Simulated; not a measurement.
# The Sb2Se3 quintuple layer monolayer under a gate

Aim: charge, voltage and capacitance of the Sb2Se3 quintuple layer monolayer in a field-effect set-up.

Main program and level: unnamed code; plane-wave DFT, PBE-D3(BJ), built-in PAW.

## (1) The structure

The cell holds 5 atoms: 3 Se and 2 Sb. Cell: a = 4.070 Å, b = 4.070 Å, c = 45.400 Å, α = 90.0°, β = 90.0°, γ = 120.0°. Vacuum lies along c.

## (2) Relaxing the slab

The starting cell is a guess, so the in-plane lattice and the atoms are relaxed first, with the slab cut off from its images along the normal.

input.yaml

```yaml
crystal:
  lattice:
    - [4.07, 0.0, 0.0]
    - [-2.035, 3.5247233934, 0.0]
    - [0.0, 0.0, 45.4000000022]
  atoms:
    - { symbol: Se, position: [0.3333333333, 0.6666666667, 0.4207048458] }
    - { symbol: Sb, position: [0.6666666667, 0.3333333333, 0.4570484581] }
    - { symbol: Se, position: [0.0, 0.0, 0.5] }
    - { symbol: Sb, position: [0.3333333333, 0.6666666667, 0.5429515419] }
    - { symbol: Se, position: [0.6666666667, 0.3333333333, 0.5792951542] }
  periodic: [true, true, false]
kpoints:
  mp_grid: { grid: [12, 12, 1] }
hamiltonian:
  xc: pbe
  dispersion: d3bj
scf:
  occupations: { method: fermi_dirac, width: 0.05 }
  convergence: { dr2_threshold: 1.0e-09 }
relax:
  f_tol: 0.004
  max_steps: 90
  cell: {}
output:
  write_potential: true
  write_density: true
  volumetric_format: npy
```

Run with:

```sh
dft run input.yaml --threads 4 --pin off --max-ram 16384MiB --backend cpu --events-out ev --progress --plain --runs-dir out
```

Numbers of over 12 decimals in the logs are rounded to 6 here.

Output:

```text
Warning: relax.cell: scf.convergence.dr2_threshold = 1e-9 eV is looser than the 1.69010275792e-10 eV advised for a relaxation that steers and ends on the stress (1e-10 eV for each atom of the cell: 5, times the square of relax.cell.stress_2d_tol = 0.05 N/m over 17.2 Å (the atoms' height at the walk's start and 5 Å past either face), 2.907e-2 GPa, over a crystal's default 0.05). What an SCF threshold leaves in a stress goes as its square root, and in the free energy as the threshold itself, and one threshold admits the most on a small cell: [figures from the program's tests cut] Set scf.convergence.dr2_threshold to 1.69010275792e-10 eV or tighter. [rest of the remark cut]
Engine: dft, aarch64-unknown-linux-gnu
Pseudopotentials: kind: paw
Pseudopotential: Se, paw, valence charge 16, recommended cutoff 420 eV (normal), Se.paw
Pseudopotential: Sb, paw, valence charge 15, recommended cutoff 420 eV (normal), Sb.paw
Functional definition: PBE
  parameter kappa = 0.804
  parameter beta = 0.066725
  exchange = pbe_x(kappa = kappa, mu = beta*pi^2/3)
  correlation = pbe_c(beta = beta)
Crystal: 5 atoms, lattice volume = 651.291 Å³
Basis set: ecut = 420 eV, 12691 PW (Γ), exchange–correlation on 60×60×640 points (8 copies of the dense FFT grid, shifted against one another)
Bands: 47, of which v1, the nominal top of the filled ones, is band 39 counted from 1 (38 counted from 0)
Symmetry: 12 space group operations
Space group: P-3m1 (ITA 164), of the structure as read, at distance tolerance 8.7e-5 Å
k-points: 19 of 144
Non-local potential: Se, projectors of the file, l = 0: 2, l = 1: 2, l = 2: 3, l = 3: 1
Non-local potential: Sb, projectors of the file, l = 0: 2, l = 1: 2, l = 2: 2, l = 3: 2
PAW form: soft (Blöchl's): semilocal exchange-correlation on the pseudo side does not see the compensation charge
PAW one-centre angular grid: Se, 590 points (default); XC on 64 Gauss nodes
PAW one-centre angular grid: Sb, 590 points (default); XC on 64 Gauss nodes
Initial density: superposition of atomic densities (neutral atoms: chi_scale 0, normalization atom), corrected by the library's trained network
Initial wavefunctions: pseudopotential atomic-orbital guess
Functional: x = pbe(κ = 0.804, μ = 0.219515), c = pbe(β = 0.066725)
SCF iter   1: F=—  HF=-29378.967558 eV  |F-HF|=—  |Δ(HF+E_count)|=         —  Δρ=5.57e-4  dr2=3.85e-3  ethr=1.77e-3  ⟨swp⟩=17.6  Hψ=5273  notcnv=0  defer=7
preconditioner: auto → Resta (q_TF=auto, 1.915 Å⁻¹)  ε∞=1.8  [insulator: Δε(μ)=0.743 eV  Ē_g=8.746 eV  σ=0.050 eV  W_gap=1.00  n_scr=92 (ndim 8)  ℏωp=7.7 eV  f_vac=0.764  D(μ)=0.00/eV (n_scr^D=0)  ε∞_Penn≈1.8  vacuum switching on, ρ_ref=5.5e-3 e/Å³]
SCF iter   2: F=—  HF=-29378.965458 eV  |F-HF|=—  |Δ(HF+E_count)|=   2.10e-3  Δρ=4.53e-4  dr2=1.02e-2  ethr=4.93e-6  ⟨swp⟩=4.4  Hψ=2219  notcnv=0  defer=27
SCF iter   3: F=—  HF=-29378.964802 eV  |F-HF|=—  |Δ(HF+E_count)|=   6.56e-4  Δρ=2.79e-4  dr2=1.67e-3  ethr=4.93e-6  ⟨swp⟩=2.0  Hψ=1029  notcnv=0  defer=27
SCF iter   4: F=—  HF=-29378.964933 eV  |F-HF|=—  |Δ(HF+E_count)|=   1.32e-4  Δρ=9.90e-5  dr2=1.00e-4  ethr=2.14e-6  ⟨swp⟩=1.9  Hψ=958  notcnv=0  defer=27
SCF iter   5: F=—  HF=-29378.965024 eV  |F-HF|=—  |Δ(HF+E_count)|=   9.03e-5  Δρ=3.26e-5  dr2=9.50e-6  ethr=1.28e-7  ⟨swp⟩=3.2  Hψ=1380  notcnv=0  defer=27
SCF iter   6: F=—  HF=-29378.965029 eV  |F-HF|=—  |Δ(HF+E_count)|=   5.19e-6  Δρ=1.07e-5  dr2=1.70e-6  ethr=1.22e-8  ⟨swp⟩=3.4  Hψ=1570  notcnv=0  defer=27
SCF iter   7: F=—  HF=-29378.965068 eV  |F-HF|=—  |Δ(HF+E_count)|=   3.92e-5  Δρ=2.77e-6  dr2=1.20e-7  ethr=2.18e-9  ⟨swp⟩=2.6  Hψ=1482  notcnv=0  defer=27
SCF iter   8: F=—  HF=-29378.965068 eV  |F-HF|=—  |Δ(HF+E_count)|=   2.34e-7  Δρ=1.14e-6  dr2=1.06e-8  ethr=1.54e-10  ⟨swp⟩=3.1  Hψ=1569  notcnv=0  defer=27
SCF iter   9: F=-29378.965068 eV  HF=-29378.965068 eV  |F-HF|=3.34e-9  |Δ(HF+E_count)|=   4.33e-8  Δρ=3.86e-7  dr2=8.80e-10  ethr=1.28e-12  ⟨swp⟩=9.7  Hψ=6901  notcnv=0
SCF 1 converged in 9 iterations: F = -29378.965068 eV  dr2 = 8.80e-10
  greatest PAW one-centre occupation: 1.000 electrons in one spin orbital (limit 2), on the Se atom at site 4 (counted from 0), in its partial waves of l = 2
relax step   1: F+E_penalty+E_count = -29378.96506841 eV  Δ(F+E_penalty+E_count) = +0.000e0 eV  max|allowed force component| = 7.887e-1 eV/Å  Δτ_max = 0.0000 Å  P = -3.604 N/m  Ω = 651.291 Å³  fix = [c, alpha, beta]  reactions: c -0.000 N/m  (9 SCF iters, accepted)
Crystal: 5 atoms, lattice volume = 639.693 Å³
Basis set: ecut = 420 eV, 12547 PW (Γ), exchange–correlation on 60×60×640 points (8 copies of the dense FFT grid, shifted against one another)
Initial density: handed on by an earlier stage of this run
Initial wavefunctions: those handed on with the density
iter 1 solved again at ethr=9.35e-5 eV; its pass at ethr=3.10e-3 eV (dr2=7.29e-2 eV) is discarded
SCF iter   1: F=—  HF=-29379.099736 eV  |F-HF|=—  |Δ(HF+E_count)|=         —  Δρ=2.42e-3  dr2=7.48e-2  ethr=9.35e-5  ⟨swp⟩=3.3  Hψ=4725  notcnv=0
preconditioner: auto → Resta (q_TF=auto, 1.921 Å⁻¹)  ε∞=1.7  [insulator: Δε(μ)=0.485 eV  Ē_g=9.123 eV  σ=0.050 eV  W_gap=0.96  n_scr=80 (ndim 8)  ℏωp=7.8 eV  f_vac=0.773  D(μ)=0.02/eV (n_scr^D=0)  ε∞_Penn≈1.7  vacuum switching on, ρ_ref=6.0e-3 e/Å³]
SCF iter   2: F=—  HF=-29379.106108 eV  |F-HF|=—  |Δ(HF+E_count)|=   6.37e-3  Δρ=1.87e-3  dr2=1.46e-1  ethr=9.35e-5  ⟨swp⟩=4.4  Hψ=1521  notcnv=0
SCF iter   3: F=—  HF=-29379.091371 eV  |F-HF|=—  |Δ(HF+E_count)|=   1.47e-2  Δρ=1.11e-3  dr2=1.35e-2  ethr=9.35e-5  ⟨swp⟩=3.8  Hψ=1442  notcnv=0  defer=1
SCF iter   4: F=—  HF=-29379.090198 eV  |F-HF|=—  |Δ(HF+E_count)|=   1.17e-3  Δρ=3.17e-4  dr2=4.87e-4  ethr=1.74e-5  ⟨swp⟩=2.2  Hψ=1243  notcnv=0  defer=3
SCF iter   5: F=—  HF=-29379.090264 eV  |F-HF|=—  |Δ(HF+E_count)|=   6.52e-5  Δρ=8.04e-5  dr2=3.36e-5  ethr=6.24e-7  ⟨swp⟩=2.8  Hψ=1319  notcnv=0  defer=3
SCF iter   6: F=—  HF=-29379.090261 eV  |F-HF|=—  |Δ(HF+E_count)|=   2.68e-6  Δρ=1.35e-5  dr2=1.09e-6  ethr=4.31e-8  ⟨swp⟩=2.9  Hψ=1652  notcnv=0  defer=3
SCF iter   7: F=—  HF=-29379.090301 eV  |F-HF|=—  |Δ(HF+E_count)|=   4.00e-5  Δρ=4.13e-6  dr2=1.33e-7  ethr=1.40e-9  ⟨swp⟩=3.1  Hψ=1669  notcnv=0  defer=3
SCF iter   8: F=—  HF=-29379.090301 eV  |F-HF|=—  |Δ(HF+E_count)|=   1.66e-7  Δρ=1.56e-6  dr2=1.88e-8  ethr=1.71e-10  ⟨swp⟩=2.9  Hψ=1311  notcnv=0  defer=3
SCF iter   9: F=—  HF=-29379.090301 eV  |F-HF|=—  |Δ(HF+E_count)|=   3.49e-8  Δρ=4.00e-7  dr2=1.60e-9  ethr=2.40e-11  ⟨swp⟩=3.9  Hψ=1896  notcnv=0  defer=3
[...]
SCF iter   3: F=—  HF=-29379.119217 eV  |F-HF|=—  |Δ(HF+E_count)|=   1.31e-2  Δρ=3.45e-4  dr2=3.35e-3  ethr=5.25e-5  ⟨swp⟩=3.5  Hψ=1335  notcnv=0
SCF iter   4: F=—  HF=-29379.118685 eV  |F-HF|=—  |Δ(HF+E_count)|=   5.32e-4  Δρ=9.75e-5  dr2=7.52e-5  ethr=4.29e-6  ⟨swp⟩=2.6  Hψ=1242  notcnv=0  defer=1
SCF iter   5: F=—  HF=-29379.118671 eV  |F-HF|=—  |Δ(HF+E_count)|=   1.31e-5  Δρ=3.97e-5  dr2=7.24e-6  ethr=9.64e-8  ⟨swp⟩=3.1  Hψ=1456  notcnv=0  defer=1
SCF iter   6: F=—  HF=-29379.118717 eV  |F-HF|=—  |Δ(HF+E_count)|=   4.57e-5  Δρ=7.13e-6  dr2=3.26e-7  ethr=9.29e-9  ⟨swp⟩=2.8  Hψ=1499  notcnv=0  defer=1
SCF iter   7: F=—  HF=-29379.118717 eV  |F-HF|=—  |Δ(HF+E_count)|=   3.22e-7  Δρ=1.65e-6  dr2=2.49e-8  ethr=4.18e-10  ⟨swp⟩=3.1  Hψ=1856  notcnv=0  defer=1
SCF iter   8: F=—  HF=-29379.118717 eV  |F-HF|=—  |Δ(HF+E_count)|=   2.48e-8  Δρ=6.45e-7  dr2=2.22e-9  ethr=3.20e-11  ⟨swp⟩=3.0  Hψ=1854  notcnv=0  defer=1
SCF iter   9: F=-29379.118717 eV  HF=-29379.118717 eV  |F-HF|=2.18e-10  |Δ(HF+E_count)|=   4.02e-9  Δρ=1.83e-7  dr2=2.04e-10  ethr=1.28e-12  ⟨swp⟩=11.1  Hψ=5725  notcnv=0
SCF 3 converged in 9 iterations: F = -29379.118717 eV  dr2 = 2.04e-10
  greatest PAW one-centre occupation: 1.000 electrons in one spin orbital (limit 2), on the Se atom at site 2 (counted from 0), in its partial waves of l = 2
relax step   3: F+E_penalty+E_count = -29379.11871744 eV  Δ(F+E_penalty+E_count) = -2.842e-2 eV  max|allowed force component| = 9.813e-3 eV/Å  Δτ_max = 0.0310 Å  P = -0.346 N/m  Ω = 636.205 Å³  energy of the carried Pulay correction = +3.947e-4 eV  fix = [c, alpha, beta]  reactions: c -0.000 N/m  (9 SCF iters, accepted)
[...]
relax step   4: F+E_penalty+E_count = -29379.11991666 eV  Δ(F+E_penalty+E_count) = -1.199e-3 eV  max|allowed force component| = 8.952e-3 eV/Å  Δτ_max = 0.0096 Å  P = -0.069 N/m  Ω = 632.346 Å³  energy of the carried Pulay correction = +4.971e-4 eV  fix = [c, alpha, beta]  reactions: c -0.000 N/m  (7 SCF iters, accepted)
[...]
relax step   5: F+E_penalty+E_count = -29379.11999211 eV  Δ(F+E_penalty+E_count) = -7.546e-5 eV  max|allowed force component| = 3.623e-4 eV/Å  Δτ_max = 0.0029 Å  P = -0.001 N/m  Ω = 631.409 Å³  energy of the carried Pulay correction = +5.221e-4 eV  fix = [c, alpha, beta]  reactions: c -0.000 N/m  (7 SCF iters, accepted)
Basis set: ecut = 420 eV, 12439 PW (Γ), exchange–correlation on 54×54×640 points (8 copies of the dense FFT grid, shifted against one another)
Initial wavefunctions: pseudopotential atomic-orbital guess (no wavefunctions were taken with the density)
iter 1 solved again at ethr=6.07e-7 eV; its pass at ethr=3.10e-3 eV (dr2=4.73e-4 eV) is discarded
SCF iter   1: F=—  HF=-29379.119365 eV  |F-HF|=—  |Δ(HF+E_count)|=         —  Δρ=1.11e-5  dr2=1.21e-7  ethr=6.07e-7  ⟨swp⟩=5.1  Hψ=8421  notcnv=0
eigensolver tolerance schedule: the retry pair's looser diagonalisation over-reported the residual by 3903.78 of it (diagonalisation noise at 3.24 of the residual, at the tolerance the schedule requests for it); recorded, not acted on — ethr = c·dr2/N_el stays at c = 1.0e-1
SCF iter   2: F=—  HF=-29379.119422 eV  |F-HF|=—  |Δ(HF+E_count)|=   5.62e-5  Δρ=6.03e-6  dr2=8.10e-8  ethr=1.55e-10  ⟨swp⟩=5.0  Hψ=2816  notcnv=0
SCF iter   3: F=—  HF=-29379.119422 eV  |F-HF|=—  |Δ(HF+E_count)|=   7.07e-8  Δρ=2.67e-6  dr2=5.17e-8  ethr=1.04e-10  ⟨swp⟩=3.6  Hψ=1584  notcnv=0
SCF iter   4: F=—  HF=-29379.119422 eV  |F-HF|=—  |Δ(HF+E_count)|=   2.18e-8  Δρ=1.54e-6  dr2=7.84e-8  ethr=6.63e-11  ⟨swp⟩=2.1  Hψ=1041  notcnv=0
SCF iter   5: F=—  HF=-29379.119422 eV  |F-HF|=—  |Δ(HF+E_count)|=   6.62e-9  Δρ=6.88e-7  dr2=4.27e-9  ethr=6.63e-11  ⟨swp⟩=1.7  Hψ=992  notcnv=0
SCF iter   6: F=-29379.119422 eV  HF=-29379.119422 eV  |F-HF|=4.37e-10  |Δ(HF+E_count)|=   1.04e-9  Δρ=1.36e-7  dr2=8.84e-11  ethr=1.28e-12  ⟨swp⟩=11.9  Hψ=6533  notcnv=0
SCF 6 converged in 6 iterations: F = -29379.119422 eV  dr2 = 8.84e-11
relax step   6: F+E_penalty+E_count = -29379.11942171 eV  Δ(F+E_penalty+E_count) = +5.704e-4 eV  max|allowed force component| = 2.740e-4 eV/Å  Δτ_max = 0.0000 Å  P = +0.002 N/m  Ω = 631.409 Å³  fix = [c, alpha, beta]  reactions: c +0.000 N/m  stress off target by 2.27e-3 N/m on what of the cell is left free  SCF on the basis re-selected at this cell (its energy is not comparable with the rows above)  (6 SCF iters)
basis re-selected at this cell: Δ(F+E_penalty+E_count) = +5.704e-4 eV, ΔP = +0.003 N/m vs the last step (what re-selecting the basis moved, of the pressure what is left beyond the Pulay correction that the steps carried, after the strain that the cell walked since its last selection, with what the two solves' SCF thresholds leave and, on support functions, any second-order correction that the steps lacked; it is no measure of the basis error at this ecutwfc). The dense FFT grid was sized anew with the basis: this SCF ran on 27×27×320 points, the steps before it on 30×30×320, so part of this shift can come from that change (see relax.cell in the input reference). [rest of the remark cut]
SCF converged after 6 iterations
Free energy (F): -29379.119422 eV
Harris-Foulkes:  -29379.119422 eV  (|F-HF|=4.37e-10)
Internal energy: -29379.119309 eV  (E = F + TS)
E sigma→0 (E₀):  -29379.119365 eV
Entropy (-TS):   -0.000113 eV (-0.023 meV/atom)
Fermi energy:    -5.033983 eV
--- Per-component energies (eV) ---
  E_band       = -2582.307993
  E_kinetic    = 766.685690
  E_local      = -343928.597487  (includes V_loc(G=0)·N_el)
  E_nonlocal   = -1064.597833
  E_hartree    = 171228.096907
  E_xc         = -589.271096
  E_vxc        = -486.324096  (∫ρ·V_xc dr)
  E_paw        = -14881.002531  (= ΣΔE_a)
  E_vpaw       = -325.664733  (= ΣTr[D̂ρ^β])
  E_aug_tail   = -0.001777  (compensation charges beyond the density's cutoff)
  E_ewald      = 159091.212563
  E_disp       = -1.643745  (pairwise vdW)
  E_smearing   = -0.000113  (= −TS)
  E_closure    = -0.000000  (closes the sum)
  Σ components = -29379.119422   (vs F -29379.119422, Δ=0.00e0)
--- Forces (eV/Å), atoms counted from 1 ---
  atom   1  Se    -0.00000000     0.00000000     0.00027396
  atom   2  Sb     0.00000000    -0.00000000    -0.00010263
  atom   3  Se     0.00000000    -0.00000000     0.00000000
  atom   4  Sb    -0.00000000     0.00000000     0.00010263
  atom   5  Se     0.00000000    -0.00000000    -0.00027396
  max |Σ_I F_I| component: 2.31e-18 eV/Å
--- 2D stress c σ (N/m, compression-positive) ---
        0.002271       0.000000       0.000000
        0.000000       0.002271       0.000000
        0.000000       0.000000       0.000000
  P = ½ c Tr σ = 0.0023 N/m
--- Band table (eV; the first three rows and the last of 19) ---
  k-point 0: bands = [... 35 lower, -6.5916, -6.5916, -6.4744, -5.7062, -4.8092, -3.8400, -3.8400, -2.9468, ... 4 higher]
  k-point 1: bands = [... 35 lower, -7.0391, -6.5301, -6.0334, -5.4384, -4.4173, -3.9625, -3.7210, -2.9530, ... 4 higher]
  k-point 2: bands = [... 35 lower, -7.2995, -6.5080, -5.9363, -5.5450, -4.1030, -3.4663, -3.3535, -2.8610, ... 4 higher]
  k-point 18: bands = [... 35 lower, -8.3296, -7.4047, -6.0370, -6.0370, -3.6416, -2.7085, -2.7085, -1.4552, ... 4 higher]
  the weakly bound empty levels are not read free of the cell's end (no_gap_told)
--- Relaxed structure (5 steps of the walk, 5 accepted, 1 SCFs on fresh bases) ---
  F+E_penalty+E_count = -29379.11942171 eV   max|allowed force component| = 2.740e-4 eV/Å   (the final SCF, on the basis selected at the relaxed cell)
  cell:  # Å, volume = 631.4086 Å³
    - [4.007394, 0, 0]
    - [-2.003697, 3.470505, 0]
    - [0, 0, 45.4000000022]
  atoms:
    - { symbol: Se, position: [0.333333, 0.666667, 0.424097] }
    - { symbol: Sb, position: [0.666667, 0.333333, 0.458563] }
    - { symbol: Se, position: [0, 0, 0.500000] }
    - { symbol: Sb, position: [0.333333, 0.666667, 0.541437] }
    - { symbol: Se, position: [0.666667, 0.333333, 0.575903] }
```

Elapsed: 86 s, on 4 threads of Arm Neoverse N1, shared host; peak memory 1.4 GiB.

Relaxation path:

```csv
step,energy less that of the first step (eV),largest force component (eV/Å),volume (Å³)
1,0.0000,0.7887,651.29
2,-0.1252,0.5254,639.69
3,-0.1536,0.0098,636.20
4,-0.1548,0.0090,632.35
5,-0.1549,0.0004,631.41
6*,-0.1544,0.0003,631.41
```

Relaxation steps marked * repeat the geometry before them on a plane-wave basis chosen anew for their cell, so energy and pressure can jump there.

The run keeps the 12 symmetry operations that it works with, so distortions that break them were not tested.

```
cell as run  before  after  change
      a (Å)   4.070  4.007  -1.5 %
      b (Å)   4.070  4.007  -1.5 %
```

The atoms that moved most (Å, along periodic axes as changes of fractional coordinates times the final cell, across vacuum about the mean position):

```csv
atom,dx,dy,dz,length
Se1,0.000,0.000,0.154,0.154
Se5,0.000,0.000,-0.154,0.154
Sb2,0.000,0.000,0.069,0.069
Sb4,0.000,0.000,-0.069,0.069
```

Final coordinates:

```xyz
5
Lattice="4.0074 0.0000 0.0000 -2.0037 3.4705 0.0000 0.0000 0.0000 45.4000" Properties=species:S:1:pos:R:3
Se    0.0000    2.3137   19.2540
Sb    2.0037    1.1568   20.8187
Se    0.0000    0.0000   22.7000
Sb    0.0000    2.3137   24.5813
Se    2.0037    1.1568   26.1460
```

This step gave:

* energy at zero smearing: -29379.1194 eV

The lattice constant a goes from 4.070 to 4.007 Å.

(Continued in part 2 of 3.)

[Logs are printed without paths, hosts, clocks, repeated set-up lines and the standing remarks that a program may print on its own settings, such as how far it seeks lower states.]

[Hosts, paths, dates, database ids (printed as entryN), source tags and the programs' standing remarks are cut or masked in the printed files.]

[Maps of the electrostatic potential energy from the program leave out the sawtooth potential of an applied field or a dipole correction, so their vacuum need not be flat; planar profiles and work functions include it.]
